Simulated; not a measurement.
input.yaml

```yaml
crystal:
  lattice:
    - [2.9942141971, 0.0, 0.0]
    - [-1.4971070985, 2.5930655591, 0.0]
    - [0.0, 0.0, 10.1465507406]
  atoms:
    - { symbol: As, position: [0.0, 1.0, 0.0] }
    - { symbol: As, position: [0.0, 1.0, 0.5] }
    - { symbol: As, position: [0.3333333333, 0.6666666667, 0.25] }
    - { symbol: As, position: [0.6666666667, 0.3333333333, 0.75] }
hamiltonian:
  xc: rpbe
  pseudopotentials:
    kind: paw
    paw:
      As: "pseudopotentials/As.paw"
basis:
  ecutwfc: 420
  fft_grid_basis: typed
kpoints:
  mp_grid: { grid: [16, 16, 4], shift: [0, 0, 0] }
magnetization:
  spin_polarized: false
scf:
  occupations: { method: fermi_dirac, width: 0.1 }
```

and its output:

```
Engine: dft, x86_64-unknown-linux-gnu
Pseudopotentials: kind: paw
Pseudopotential: As, paw, valence charge 15, recommended cutoff 420 eV (normal) 
Functional definition: RPBE
  parameter kappa = 0.804
  parameter beta = 0.06672455060314922
  exchange = rpbe_x(kappa = kappa, mu = beta*pi^2/3)
  correlation = pbe_c(beta = beta)
Crystal: 4 atoms, lattice volume = 78.780 Å³
Basis set: ecut = 420 eV, 1509 PW (Γ)
Bands: 35, of which v1, the nominal top of the filled ones, is band 30 counted from 1 (29 counted from 0)
Symmetry: 24 space group operations
Space group: P63/mmc (ITA 194), of the structure as read, at distance tolerance 4.3e-5 Å
k-points: 90 of 1024
Non-local potential: As, projectors of the file, l = 0: 2, l = 1: 2, l = 2: 3, l = 3: 1
PAW form: soft (Blöchl's): semilocal exchange-correlation on the pseudo side does not see the compensation charge
PAW frozen core: As, regenerated for the run's functional, and the local potential with it (the file was generated under x = pbe(κ = 0.804, μ = 0.2195149727645171), c = pbe(β = 0.06672455060314922))
PAW one-centre angular grid: As, 590 points (default); XC on 64 Gauss nodes
Initial density: superposition of atomic densities (neutral atoms: chi_scale 0, normalization atom), corrected by the library's trained network
Initial wavefunctions: pseudopotential atomic-orbital guess
Functional: x = rpbe, c = pbe(β = 0.06672455060314922)
SCF iter   1: F=—  HF=-19445.776820 eV  |F-HF|=—  |Δ(HF+E_count)|=         —  Δρ=2.18e-3  dr2=3.08e-3  ethr=1.77e-3  ⟨swp⟩=5.4  Hψ=11283  notcnv=0
SCF iter   2: F=—  HF=-19445.776110 eV  |F-HF|=—  |Δ(HF+E_count)|=   7.10e-4  Δρ=1.33e-3  dr2=1.34e-3  ethr=5.13e-6  ⟨swp⟩=2.2  Hψ=5864  notcnv=0
SCF iter   3: F=—  HF=-19445.776343 eV  |F-HF|=—  |Δ(HF+E_count)|=   2.33e-4  Δρ=5.41e-4  dr2=2.56e-4  ethr=2.23e-6  ⟨swp⟩=1.4  Hψ=3306  notcnv=0
SCF iter   4: F=—  HF=-19445.776335 eV  |F-HF|=—  |Δ(HF+E_count)|=   7.86e-6  Δρ=1.21e-4  dr2=7.64e-6  ethr=4.27e-7  ⟨swp⟩=2.0  Hψ=4054  notcnv=0
SCF iter   5: F=—  HF=-19445.776337 eV  |F-HF|=—  |Δ(HF+E_count)|=   2.00e-6  Δρ=1.66e-5  dr2=2.61e-7  ethr=1.27e-8  ⟨swp⟩=2.0  Hψ=5683  notcnv=0
SCF iter   6: F=-19445.776337 eV  HF=-19445.776337 eV  |F-HF|=6.06e-8  |Δ(HF+E_count)|=   4.50e-8  Δρ=7.58e-6  dr2=4.01e-8  ethr=1.67e-10  ⟨swp⟩=3.0  Hψ=8487  notcnv=0
SCF 1 converged in 6 iterations: F = -19445.776337 eV  dr2 = 4.01e-8
SCF converged after 6 iterations
Free energy (F): -19445.776337 eV
Harris-Foulkes:  -19445.776337 eV  (|F-HF|=6.06e-8)
Internal energy: -19445.704896 eV  (E = F + TS)
E sigma→0 (E₀):  -19445.740617 eV
Entropy (-TS):   -0.071441 eV (-17.860 meV/atom)
Fermi energy:    12.077707 eV
--- Per-component energies (eV) ---
  E_band       = -848.553902
  E_kinetic    = 404.533787
  E_local      = -5921.952657  (includes V_loc(G=0)·N_el)
  E_nonlocal   = -2690.391658
  E_hartree    = 3365.091478
  E_xc         = -315.799315
  E_vxc        = -314.731236  (∫ρ·V_xc dr)
  E_paw        = -7357.395800  (= ΣΔE_a)
  E_vpaw       = 943.807413  (= ΣTr[D̂ρ^β])
  E_aug_tail   = 0.000025  (compensation charges beyond the density's cutoff)
  E_ewald      = -6928.854135
  E_core_change = -0.936620  (= ΣΔE_core)
  E_smearing   = -0.071441  (= −TS)
  E_closure    = -0.000000  (closes the sum)
  Σ components = -19445.776337   (vs F -19445.776337, Δ=0.00e0)
```

Time and hardware: the run behind this (4 atoms in its input) took 1.7 s of wall time on 2 threads of AMD EPYC 9R45 (Zen 5). The host was shared, and the program was a development build.
